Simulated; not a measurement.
# What a trial cell of ZnGe3 relaxes into

The calculation used DFT PBE, scalar-relativistic, plane waves, PAW.

ZnGe3 was placed on the Na3As structure type (P6_3/mmc, No. 194), with Zn in place of As, Ge in place of Na, at a guessed volume.

The final relaxation ran on this input, with the default PAW datasets:

```yaml
crystal:
  lattice:
    - [4.6866845896, 0.0, 0.0]
    - [-2.3433422948, 4.0587879141, 0.0]
    - [0.0, 0.0, 8.1877537022]
  atoms:
    - { symbol: Zn, position: [0.3333333333, 0.6666666667, 0.25] }
    - { symbol: Zn, position: [0.6666666667, 0.3333333333, 0.75] }
    - { symbol: Ge, position: [0.0, 0.0, 0.25] }
    - { symbol: Ge, position: [0.0, 0.0, 0.75] }
    - { symbol: Ge, position: [0.3333333333, 0.6666666667, 0.5833] }
    - { symbol: Ge, position: [0.6666666667, 0.3333333333, 0.0833] }
    - { symbol: Ge, position: [0.3333333333, 0.6666666667, 0.9167] }
    - { symbol: Ge, position: [0.6666666667, 0.3333333333, 0.4167] }
basis:
  ecutwfc: 420
kpoints:
  mp_grid: { grid: [12, 12, 6] }
hamiltonian:
  xc: pbe
scf:
  occupations: { method: gaussian, width: 0.1 }
output:
  forces: true
  stress: true
  eigenvalues: true
relax:
  adjacent_minimum: "off"
  f_tol: 0.01
  max_steps: 80
  cell: { stress_tol: 0.05 }
```

Launched as:

```bash
dft run input.yaml --threads 1 --pin off --max-ram 2560MiB --backend cpu --events-out ev --progress --plain --runs-dir out
```

It took 8.5 min on 1 thread of Arm Neoverse V1 (shared host), peak memory 0.78 GiB.

The program printed at the end:

```
SCF converged after 7 iterations
Free energy (F): -32405.366602 eV
Harris-Foulkes:  -32405.366602 eV  (|F-HF|=1.46e-11)
Internal energy: -32405.351778 eV  (E = F + TS)
E sigma→0 (E₀):  -32405.359190 eV
Entropy (-TS):   -0.014824 eV (-1.853 meV/atom)
Fermi energy:    9.843819 eV
--- Per-component energies (eV) ---
  E_band       = -706.970416
  E_kinetic    = 919.831634
  E_local      = -16693.013900  (includes V_loc(G=0)·N_el)
  E_nonlocal   = 3713.261294
  E_hartree    = 7232.253194
  E_xc         = -726.556952
  E_vxc        = -488.924199  (∫ρ·V_xc dr)
  E_paw        = -15748.037621  (= ΣΔE_a)
  E_vpaw       = -2622.633021  (= ΣTr[D̂ρ^β])
  E_aug_tail   = 0.001329  (compensation charges beyond the density's cutoff)
  E_ewald      = -11103.090755
  E_smearing   = -0.014824  (= −TS)
  E_closure    = 0.000000  (closes the sum)
  Σ components = -32405.366602   (vs F -32405.366602, Δ=0.00e0)
--- Forces (eV/Å), atoms counted from 1 ---
  atom   1  Zn     0.00000000     0.00000000     0.00000000
  atom   2  Zn     0.00000000     0.00000000     0.00000000
  atom   3  Ge     0.00000000     0.00000000     0.00000000
  atom   4  Ge     0.00000000     0.00000000     0.00000000
  atom   5  Ge     0.00000000     0.00000000     0.00403881
  atom   6  Ge     0.00000000     0.00000000     0.00403881
  atom   7  Ge     0.00000000     0.00000000    -0.00403881
  atom   8  Ge     0.00000000     0.00000000    -0.00403881
  max |Σ_I F_I| component: 1.34e-16 eV/Å
--- Stress (GPa, compression-positive) ---
        0.003453       0.000000       0.000000
        0.000000       0.003453       0.000000
        0.000000       0.000000       0.040817
  P = ⅓ Tr σ = 0.0159 GPa (0.159 kbar)
--- Relaxed structure (7 steps of the walk, 7 accepted, 2 SCFs on fresh bases) ---
  F+E_penalty+E_count = -32405.36660206 eV   max|allowed force component| = 4.039e-3 eV/Å   (the final SCF, on the basis selected at the relaxed cell)
  cell:  # Å, volume = 156.3624 Å³
    - [4.483681, 0.000000, 0.0]
    - [-2.241840, 3.882981, 0.0]
    - [0.0, 0.0, 8.981161]
  atoms:
    - { symbol: Zn, position: [0.333333, 0.666667, 0.250000] }
    - { symbol: Zn, position: [0.666667, 0.333333, 0.75] }
    - { symbol: Ge, position: [0.000000, 0.000000, 0.250000] }
    - { symbol: Ge, position: [0.000000, 0.000000, 0.75] }
    - { symbol: Ge, position: [0.333333, 0.666667, 0.572481] }
    - { symbol: Ge, position: [0.666667, 0.333333, 0.072481] }
    - { symbol: Ge, position: [0.333333, 0.666667, 0.927519] }
    - { symbol: Ge, position: [0.666667, 0.333333, 0.427519] }
```

Total energies depend on the potentials used, so only differences within one code and one set of settings carry meaning.

The result has space group P6_3/mmc (No. 194). Zn has 3 Ge at 2.59 Å and 8 Ge at 2.90–3.04 Å; Ge on Wyckoff site b (2 atoms of the primitive cell) is coordinated by 3 Zn at 2.59 Å and 6 Ge at 3.04 Å; around Ge on Wyckoff site f (4 atoms of the primitive cell) lie 4 Zn at 2.90–3.04 Å and 7 Ge at 2.90–3.19 Å.

Against the elements it lies at 0.32 eV/atom. The zero of energy is the elements' standard structures at the same level; no fitted shifts are applied.

For metals, differences of a few meV/atom aren't resolved.

A structure relaxed within its symmetry needn't be a true minimum.